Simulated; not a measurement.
Theory: DFT PBE, scalar-relativistic, plane waves, PAW. All cells share a 420 eV cutoff and Γ-centred k meshes spaced at most about 0.3 Å⁻¹ (about 0.25 or finer for metals, 2π included). No spin polarisation.

All energies are static (0 K, no zero-point motion).

Two forms of Ga₃P were relaxed alike.

A.

```
CELL_PARAMETERS angstrom
3.42109 -1.97898 0.00000
3.42109 1.97898 0.00000
-2.22096 0.00000 12.79790
ATOMIC_POSITIONS crystal
Ga 0.94582 0.94582 0.21634
Ga 0.36361 0.36361 0.46725
Ga 0.53193 0.53193 0.96838
Ga 0.09959 0.09959 0.67536
Ga 0.46384 0.46384 0.76894
Ga 0.73007 0.73007 0.56743
P 0.29929 0.29929 0.27763
P 0.88496 0.88496 0.02866
```

B.

```
CELL_PARAMETERS angstrom
3.72821 0.00000 0.00000
0.00000 3.72821 0.00000
0.00000 0.00000 6.48904
ATOMIC_POSITIONS crystal
Ga 0.50000 0.00000 0.77844
Ga 0.00000 0.50000 0.22156
Ga 0.50000 0.50000 0.50000
P 0.00000 0.00000 0.00000
```

**Question.** Which form is favoured at zero pressure, and by what margin per atom?

**Answer.** B is lower, by 17 meV/atom. A has space group Cm (No. 8), 21.7 Å³/atom and no gap on its mesh; B has space group P-4m2 (No. 115), 22.5 Å³/atom and no gap. The lower one is the more open, so pressure narrows the difference. In A, around Ga on its first site lie 4 P at 2.40–2.41 Å and 12 Ga at 3.91–3.96 Å; around Ga on its second site lie 1 P at 2.43 Å and 3 Ga at 2.62 Å; around P on its first site lie 4 Ga at 2.41–2.43 Å; 5 more sites not described. In B, around Ga on a site of symmetry 2mm lie 2 P at 2.35 Å and 2 Ga at 2.60 Å; Ga on a site of symmetry -4m2 is surrounded by 4 Ga at 2.60 Å; around P lie 4 Ga at 2.35 Å. Origin: A, invented, then shaken at random and relaxed again; B, invented.

The k mesh leaves some 4 meV/atom of noise in the energy of each metallic cell. Cells relaxed within their symmetry can be saddle points.
